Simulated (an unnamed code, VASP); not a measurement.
## Two plane-wave programs on MoSe2

```xyz
6
Lattice="0.0000 3.1382 3.1382 3.1382 3.1382 0.0000 -3.1382 6.2763 -3.1382" Properties=species:S:1:pos:R:3 pbc="T T T"
Mo   -3.1382    6.2763   -3.1382
Mo    0.0000    6.2763    0.0000
Se   -1.5691    4.7073   -1.5691
Se    1.5691    4.7073    1.5691
Se   -1.5691    7.8454   -1.5691
Se    1.5691    7.8454    1.5691
```

Alike in both runs: task single point; functional PBE; k mesh 6 × 6 × 6; occupations gaussian, width 0.2 eV; collinear spin.

|  | VASP | unnamed code |
| --- | --- | --- |
| version | VASP 6.6.1 | unnamed code |
| potentials or method | VASP PAW PBE potentials, release 64 (Mo_sv, Se) | scalar-relativistic, plane waves, PAW |
| plane-wave cutoff (eV) | 520 | 420 |
| valence electrons in the cell | 52 | 92 |

```csv
,VASP,unnamed code,unnamed code less VASP
gap on the k mesh at the Fermi level (eV),none,none,-
pressure (GPa),0.1,0.0,-0.15
rms of the force components (eV/Å),0.006,0.006,0.0000
net moment per atom (μB),0.61,0.61,0.000
size of the moment on the site where the two differ most (μB),1.61,1.44,-0.170
```

Site moments also hang on the region over which each program counts them. A gap of «none» marks a metal or a gap that the smearing closes. The two sets of potentials don't hold the same shells in valence.

Run times:

|  | VASP | unnamed code |
| --- | --- | --- |
| wall time | not given | 21 s |
| run on | 1 core | 1 thread |
| processor | Intel Xeon Platinum 8375C (Ice Lake) | Intel Xeon 6975P-C (Granite Rapids) |
| launch command | `mpirun -np 1 vasp_std > vasp.out` | `dft run input.yaml --threads 1 --pin off --max-ram 2048MiB --backend cpu --events-out ev --progress --plain --runs-dir out` |

Each time is that of a single run on a shared host, so it is rough. A time includes anything else that the run computed. The unnamed code was a development build.
